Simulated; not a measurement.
**Structure search for MgZn₂S₃**

Theory: DFT PBE, scalar-relativistic, plane waves, PAW. Settings: cutoff 420 eV, Γ-centred meshes spaced at most about 0.3 Å⁻¹ (2π included), Gaussian smearing. No spin polarisation.

Energies over the elements count from the elements' standard structures at the same level, with no fitted energy shifts.

All energies are static (0 K, no zero-point motion). The comparison covers the computed candidates alone. Kohn–Sham gaps at this level usually fall short of measured ones. The reference form of S is held partly by dispersion forces, which this level lacks.

Invented guesses were relaxed alike, and ends that match in structure were merged. ΔE counts from the first row. Coordination counts S atoms around Mg and Zn (those within 1.25 times the shortest such distance or 1.15 times the sum of covalent radii, 1.27 where that leaves under three). The ends were matched against large subsets of the Crystallography Open Database and the Materials Project, so a missing match doesn't prove that a structure is unreported.

```json
{"#": "1", "reached from": "Mg and Zn ordered on wurtzite sites", "type and space group": "P31m (No. 157)", "atoms": "12", "Å³/atom": "21.2", "coordination": "Mg 4, Zn 4", "ΔE (meV/atom)": "0", "gap on mesh (eV)": "2.34", "in databases": "no match"}
{"#": "2", "reached from": "Mg and Zn ordered on zinc blende sites", "type and space group": "P3m1 (No. 156)", "atoms": "6", "Å³/atom": "21.1", "coordination": "Mg 4, Zn 4", "ΔE (meV/atom)": "2", "gap on mesh (eV)": "2.23", "in databases": "no match"}
{"#": "3", "reached from": "Mg and Zn ordered on rock salt sites", "type and space group": "I4/mmm (No. 139)", "atoms": "6", "Å³/atom": "17.1", "coordination": "Mg 6, Zn 6", "ΔE (meV/atom)": "206", "gap on mesh (eV)": "0.42", "in databases": "no match"}
{"#": "4", "reached from": "Mg and Zn ordered on rock salt sites", "type and space group": "P-3m1 (No. 164)", "atoms": "6", "Å³/atom": "17.1", "coordination": "Mg 6, Zn 6", "ΔE (meV/atom)": "209", "gap on mesh (eV)": "0.62", "in databases": "no match"}
```

The first two are tied within the noise. The first: Space group P31m (No. 157), trigonal, a = 6.776 Å, c = 6.382 Å. Mg has 4 S at 2.44–2.47 Å; Zn on a site of symmetry m has 4 S at 2.36–2.38 Å; around Zn on a site of symmetry 3m lie 4 S at 2.34–2.38 Å; S on a site of symmetry 3m has 4 Zn at 2.38 Å; S on a site of symmetry 3 is surrounded by 3 Zn at 2.38 Å and 1 Mg at 2.47 Å; 1 more site not described. Its energy over the elements is −1.015 eV/atom. Whether it is stable depends on the other phases of the system, which aren't compared here. An observed structure of this formula, if there is one, may be missing.

Space group P31m (No. 157). a = 6.776 Å, b = 6.776 Å, c = 6.382 Å, α = 90.00°, β = 90.00°, γ = 120.00°
```csv
atom,site,symmetry,x,y,z
Mg,2b,3..,0.6667,0.3333,0.9985
Zn,3c,..m,0.3301,0.0000,0.5002
Zn,1a,3.m,0.0000,0.0000,0.9996
S,1a,3.m,0.0000,0.0000,0.3717
S,2b,3..,0.6667,0.3333,0.3856
S,3c,..m,0.3231,0.0000,0.8699
```

The second: Space group P3m1 (No. 156), trigonal, a = 3.906 Å, c = 9.590 Å. Mg is surrounded by 4 S at 2.42–2.47 Å; Zn on its first site has 4 S at 2.36–2.38 Å; around Zn on its second site lie 4 S at 2.36–2.38 Å; S on its first site is surrounded by 1 Zn at 2.36 Å and 3 Mg at 2.42 Å; 2 more sites not described. Counting S atoms around Mg and Zn, the first and the second both have Mg 4, Zn 4. Cells relaxed within their symmetry can be saddle points.

```xyz
6
Lattice="3.9061 0.0000 0.0000 -1.9530 3.3828 0.0000 0.0000 0.0000 9.5901" Properties=species:S:1:pos:R:3 pbc="T T T"
Mg    0.0000    0.0000    9.5899
Zn    1.9530    1.1276    3.2360
Zn    0.0000    2.2552    6.3493
S     1.9530    1.1276    0.8789
S     0.0000    2.2552    3.9937
S     0.0000    0.0000    7.1200
```
